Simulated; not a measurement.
input.yaml

```yaml
crystal:
  lattice:
    - [0.0, 2.2180938759, 2.2180938759]
    - [2.2180938759, 0.0, 2.2180938759]
    - [2.2180938759, 2.2180938759, 0.0]
  atoms:
    - { symbol: Ge, position: [0.0, 0.0, 0.0] }
hamiltonian:
  xc: blyp
  pseudopotentials:
    kind: paw
    paw:
      Ge: "pseudopotentials/Ge.paw"
basis:
  ecutwfc: 420
  fft_grid_basis: typed
kpoints:
  mp_grid: { grid: [20, 20, 20], shift: [0, 0, 0] }
magnetization:
  spin_polarized: false
scf:
  occupations: { method: fermi_dirac, width: 0.1 }
```

Output

```
Engine: dft, aarch64-unknown-linux-gnu
Pseudopotentials: kind: paw
Pseudopotential: Ge, paw, valence charge 14, recommended cutoff 420 eV (normal) 
Functional definition: BLYP
  parameter beta = 0.0042
  parameter a = 0.04918
  parameter b = 0.132
  parameter c = 0.2533
  parameter d = 0.349
  exchange = b88_x(beta = beta)
  correlation = lyp_c(a = a, b = b, c = c, d = d)
Crystal: 1 atoms, lattice volume = 21.826 Å³
Basis set: ecut = 420 eV, 411 PW (Γ), exchange–correlation on 48×48×48 points (8 copies of the dense FFT grid, shifted against one another)
Bands: 11, of which v1, the nominal top of the filled ones, is band 7 counted from 1 (6 counted from 0)
Symmetry: 48 space group operations
Space group: Fm-3m (ITA 225), of the structure as read, at distance tolerance 2.8e-5 Å
k-points: 256 of 8000
Non-local potential: Ge, projectors of the file, l = 0: 2, l = 1: 2, l = 2: 3, l = 3: 1
PAW form: soft (Blöchl's): semilocal exchange-correlation on the pseudo side does not see the compensation charge
PAW frozen core: Ge, regenerated for the run's functional, and the local potential with it (the file was generated under x = pbe(κ = 0.804, μ = 0.2195149727645171), c = pbe(β = 0.06672455060314922))
PAW one-centre angular grid: Ge, 590 points (default); XC on 64 Gauss nodes
Initial density: superposition of atomic densities (neutral atoms: chi_scale 0, normalization atom), corrected by the library's trained network
Initial wavefunctions: pseudopotential atomic-orbital guess
Functional: x = b88, c = lyp
SCF iter   1: F=—  HF=-4304.729875 eV  |F-HF|=—  |Δ(HF+E_count)|=         —  Δρ=8.47e-3  dr2=1.39e-2  ethr=1.77e-3  ⟨swp⟩=5.0  Hψ=16246  notcnv=0
SCF iter   2: F=—  HF=-4304.727290 eV  |F-HF|=—  |Δ(HF+E_count)|=   2.58e-3  Δρ=5.33e-3  dr2=6.03e-3  ethr=9.96e-5  ⟨swp⟩=1.0  Hψ=4864  notcnv=0
SCF iter   3: F=—  HF=-4304.726073 eV  |F-HF|=—  |Δ(HF+E_count)|=   1.22e-3  Δρ=1.11e-3  dr2=2.19e-4  ethr=4.31e-5  ⟨swp⟩=2.0  Hψ=4585  notcnv=0
SCF iter   4: F=—  HF=-4304.725906 eV  |F-HF|=—  |Δ(HF+E_count)|=   1.67e-4  Δρ=2.52e-4  dr2=1.31e-5  ethr=1.56e-6  ⟨swp⟩=2.0  Hψ=4569  notcnv=0
SCF iter   5: F=—  HF=-4304.725916 eV  |F-HF|=—  |Δ(HF+E_count)|=   9.27e-6  Δρ=9.61e-5  dr2=1.88e-6  ethr=9.34e-8  ⟨swp⟩=2.0  Hψ=4292  notcnv=0
SCF iter   6: F=-4304.725914 eV  HF=-4304.725914 eV  |F-HF|=1.44e-9  |Δ(HF+E_count)|=   1.59e-6  Δρ=2.75e-6  dr2=1.10e-9  ethr=7.14e-10  ⟨swp⟩=1.0  Hψ=8412  notcnv=0
SCF 1 converged in 6 iterations: F = -4304.725914 eV  dr2 = 1.10e-9
SCF converged after 6 iterations
Free energy (F): -4304.725914 eV
Harris-Foulkes:  -4304.725914 eV  (|F-HF|=1.44e-9)
Internal energy: -4304.710113 eV  (E = F + TS)
E sigma→0 (E₀):  -4304.718013 eV
Entropy (-TS):   -0.015801 eV (-15.801 meV/atom)
Fermi energy:    9.563196 eV
--- Per-component energies (eV) ---
  E_band       = -134.748111
  E_kinetic    = 109.557613
  E_local      = -2241.318856  (includes V_loc(G=0)·N_el)
  E_nonlocal   = 409.498813
  E_hartree    = 976.340285
  E_xc         = -73.928643
  E_vxc        = -61.935175  (∫ρ·V_xc dr)
  E_paw        = -2026.511160  (= ΣΔE_a)
  E_vpaw       = -303.232513  (= ΣTr[D̂ρ^β])
  E_aug_tail   = 0.000192  (compensation charges beyond the density's cutoff)
  E_ewald      = -1458.459026
  E_core_change = 0.110668  (= ΣΔE_core)
  E_smearing   = -0.015801  (= −TS)
  E_closure    = 0.000000  (closes the sum)
  Σ components = -4304.725914   (vs F -4304.725914, Δ=0.00e0)
```

Timing: the run behind this needed 1.8 s on 2 threads of Arm Neoverse V1. The host was shared with other jobs. The program was a development build.
